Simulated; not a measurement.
# (110) slab of zincblende HgS, 18.7 Å thick as cut, bare faces

PAW, plane waves, no spin–orbit coupling unless named; atoms relaxed with PBEsol, the curve by HSE06. The curve holds the local part of the PAW potentials, so its shape inside matter depends on the files.

```cif
data_structure
_symmetry_space_group_name_H-M 'P 1'
_symmetry_Int_Tables_number 1
_cell_length_a 4.1557
_cell_length_b 5.8770
_cell_length_c 31.7006
_cell_angle_alpha 90.000
_cell_angle_beta 90.000
_cell_angle_gamma 90.000
_cell_volume 774.23
loop_
_atom_site_label
_atom_site_type_symbol
_atom_site_fract_x
_atom_site_fract_y
_atom_site_fract_z
_atom_site_occupancy
Hg1 Hg 0.99940 0.00791 0.73601 1
Hg2 Hg 0.99878 0.00645 0.46962 1
Hg3 Hg 0.99838 0.94622 0.22273 1
Hg4 Hg 0.99966 0.00870 0.60099 1
Hg5 Hg 0.99875 0.99975 0.34070 1
Hg6 Hg 0.49966 0.50006 0.65935 1
Hg7 Hg 0.49915 0.50854 0.39904 1
Hg8 Hg 0.49935 0.44618 0.77732 1
Hg9 Hg 0.49958 0.50653 0.53042 1
Hg10 Hg 0.49848 0.50771 0.26396 1
S1 S 0.99960 0.25493 0.66620 1
S2 S 0.99903 0.25982 0.40354 1
S3 S 0.99933 0.25550 0.80019 1
S4 S 0.99946 0.25781 0.53428 1
S5 S 0.99852 0.26387 0.27407 1
S6 S 0.49958 0.75991 0.59647 1
S7 S 0.49876 0.75467 0.33381 1
S8 S 0.49935 0.76396 0.72596 1
S9 S 0.49887 0.75774 0.46573 1
S10 S 0.49840 0.75560 0.19983 1
```

Planar mean of the electrostatic potential energy along the normal, from the vacuum level:

| z (Å) | v (eV) |
| --- | --- |
| 0.00 | 0.00 |
| 0.29 | 0.00 |
| 0.73 | 0.00 |
| 1.03 | 0.00 |
| 1.32 | 0.00 |
| 1.61 | 0.00 |
| 2.05 | 0.00 |
| 2.35 | 0.00 |
| 2.64 | 0.00 |
| 3.08 | 0.00 |
| 3.38 | 0.00 |
| 3.67 | 0.00 |
| 3.96 | -0.01 |
| 4.40 | -0.05 |
| 4.70 | -0.13 |
| 4.99 | -0.33 |
| 5.43 | -1.31 |
| 5.72 | -3.19 |
| 6.02 | -5.46 |
| 6.31 | -7.74 |
| 6.75 | -10.06 |
| 7.04 | -9.27 |
| 7.34 | -8.48 |
| 7.78 | -8.93 |
| 8.07 | -10.21 |
| 8.37 | -11.54 |
| 8.66 | -11.17 |
| 9.10 | -7.51 |
| 9.39 | -4.29 |
| 9.69 | -3.46 |
| 10.13 | -7.56 |
| 10.42 | -10.33 |
| 10.71 | -11.25 |
| 11.01 | -10.37 |
| 11.45 | -6.18 |
| 11.74 | -4.83 |
| 12.03 | -6.81 |
| 12.47 | -10.89 |
| 12.77 | -11.33 |
| 13.06 | -10.08 |
| 13.36 | -6.88 |
| 13.80 | -3.65 |
| 14.09 | -5.59 |
| 14.38 | -9.17 |
| 14.82 | -11.35 |
| 15.12 | -10.60 |
| 15.41 | -7.84 |
| 15.85 | -4.45 |
| 16.14 | -6.18 |
| 16.44 | -9.44 |
| 16.73 | -11.21 |
| 17.17 | -10.39 |
| 17.46 | -7.47 |
| 17.76 | -4.20 |
| 18.20 | -5.09 |
| 18.49 | -8.69 |
| 18.79 | -10.93 |
| 19.08 | -11.33 |
| 19.52 | -8.46 |
| 19.81 | -5.47 |
| 20.11 | -5.12 |
| 20.55 | -9.15 |
| 20.84 | -11.06 |
| 21.13 | -11.01 |
| 21.43 | -9.20 |
| 21.87 | -4.21 |
| 22.16 | -3.52 |
| 22.45 | -5.74 |
| 22.89 | -10.37 |
| 23.19 | -11.57 |
| 23.48 | -11.06 |
| 23.78 | -9.41 |
| 24.22 | -8.43 |
| 24.51 | -8.77 |
| 24.80 | -9.82 |
| 25.24 | -8.91 |
| 25.54 | -6.55 |
| 25.83 | -4.39 |
| 26.12 | -2.10 |
| 26.56 | -0.53 |
| 26.86 | -0.21 |
| 27.15 | -0.09 |
| 27.59 | -0.02 |
| 27.88 | -0.01 |
| 28.18 | 0.00 |
| 28.47 | 0.00 |
| 28.91 | 0.00 |
| 29.21 | 0.00 |
| 29.50 | 0.00 |
| 29.94 | 0.00 |
| 30.23 | 0.00 |
| 30.53 | 0.00 |
| 30.82 | 0.00 |
| 31.26 | 0.00 |
| 31.55 | 0.00 |

**Question.** How far below the vacuum level do the top filled and the lowest empty level lie, by each functional?

**Answer.** PBEsol: 5.49 and 5.36 eV (gap 0.14 eV, a 6×4×1 mesh); HSE06: 6.04 and 5.15 eV (gap 0.88 eV, a 4×3×1 mesh). Either level can be a surface state and not a band edge of the crystal.

Timing: 4 timed runs behind this (inputs of 2 to 20 atoms) took 1.7 to 36 s of wall time each, on one NVIDIA GB200 or GB300 GPU, with 8 threads of Arm Neoverse V2. Of these: PBEsol single point (2 atoms), 1.7 s on one NVIDIA GB200 GPU, with 8 threads; HSE06 single point (2 runs, 2 to 20 atoms), 21 to 36 s each on one NVIDIA GB200 or GB300 GPU, with 8 threads. Launch command of the longest: `dft run in.yaml --threads 8 --pin off --max-ram 118750MiB --runs-dir r --events-out ev --progress --plain --backend cuda --devices 0,`. This isn't a like-for-like benchmark. The hosts were shared, so the times are rough. The program was a development build.
